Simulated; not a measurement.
The elements of this relaxed trial crystal are hidden behind letters.

```
lattice vectors (Å)
   3.3070    0.0000    0.0000
   0.0000    3.3070    0.0000
   0.0000    0.0000    8.5673
fractional positions
X 0.0000 0.0000 0.0000
Z 0.5000 0.5000 0.7987
Z 0.0000 0.0000 0.5000
Z 0.5000 0.5000 0.2013
```

Computed with DFT PBE, scalar-relativistic, plane waves, PAW. Cutoff 420 eV, Γ-centred 14×14×6 mesh (4-atom cell), Gaussian smearing of 0.10 eV, no spin polarisation.

| Quantity | Value |
| --- | --- |
| Space group | P4/mmm (No. 123) |
| Conventional cell | a = 3.307 Å, c = 8.567 Å |
| Volume per atom | 23.42 Å³ |
| Density | 7.44 g/cm³ |
| Formation energy | +0.11 eV/atom |
| Gap on the 14×14×6 mesh of the 4-atom cell | 0 eV (a metal) |

Energies are uncorrected and count from the elements' standard states at the same level.

Question: X is a d-block element of period 4 and Z is a p-block element of period 5. Which elements are they?

Answer: X = Cu, Z = Sn, so the formula is CuSn3. Density times volume gives a mean mass of 7.44 × 23.42/1.6605 = 104.9 u per atom, and this set has 104.9 u. Cu has 8 Sn at 2.91 Å and 4 Cu at 3.31 Å; around Sn on a site of symmetry 4mm lie 4 Cu at 2.91 Å and 9 Sn at 3.31–3.47 Å; Sn on a site of symmetry 4/mmm has 12 Sn at 3.31–3.47 Å. Other sets within the hints have nearly the same mass, so mass alone doesn't settle it; this one was computed.

A structure relaxed within its symmetry needn't be a true minimum.

Wall time of the runs with 4 atoms in the input, where recorded: PBE single point, 4.3 s; PBE cell relaxation (2 runs), 32 s to 5.1 min each. They ran on one thread of Intel Xeon at 2.7 GHz. Launch command: `dft run input.yaml --threads 1 --pin off --max-ram 2560MiB --backend cpu --events-out ev --progress --plain --runs-dir out`. Each time covers all that its run computed. The hosts were shared, and the program was a development build.
